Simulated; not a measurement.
AlP:

```
CELL_PARAMETERS angstrom
3.11911 0.00000 0.00000
0.00000 3.11911 0.00000
0.00000 0.00000 3.11911
ATOMIC_POSITIONS crystal
Al 0.00000 0.00000 0.00000
P 0.50000 0.50000 0.50000
```

The cell was built by a generator and needn't be a form met in nature.

```yaml
Program: an electronic-structure code
Task: relaxation of cell and atoms
Functional: HSE03
Potentials_or_basis: built-in PAW
Cutoff: "420 eV (not typed: the program's choice for these potentials)"
k_mesh: 5 × 5 × 5
Occupations: fermi-dirac, width 0.05 eV
Spin: no spin polarisation
```

At the start: volume 15.17 Å³/atom.

Task: How do energy, volume and symmetry change on relaxing?

Result: It ends after 4 steps and the volume is 14.76 Å³/atom (-2.7 %); space group Pm-3m (No. 221, to 0.05 Å).

The path:
```tsv
step	energy change (eV)	largest force (eV/Å)	volume (Å³)
1	0.0000	0.0000	30.35
2	-0.0061	0.0000	29.63
3	-0.0062	0.0000	29.52
4	-0.0060	0.0000	29.52
```

Final structure:
```
Al P
1.0
     3.09063    0.00000    0.00000
     0.00000    3.09063    0.00000
     0.00000    0.00000    3.09063
Al P
1 1
Direct
  0.00000 0.00000 0.00000
  0.50000 0.50000 0.50000
```

Caveat: the k mesh is coarse (spacing up to 0.40 Å⁻¹), so the values aren't converged, least of all with exact exchange; the plane-wave basis is chosen anew once the cell has moved, so the energies of steps on either side of that aren't comparable; the PAW data sets come from PBE, with cores solved anew for the run's functional, which leaves a small shift of forces and pressure.

The HSE03 cell relaxation behind this (2 atoms in its input) took 70 s of wall time on one NVIDIA H100 GPU, with 2 threads of AMD EPYC 7R13 (Zen 3). The host was shared, so the time is rough. The program was a development build.
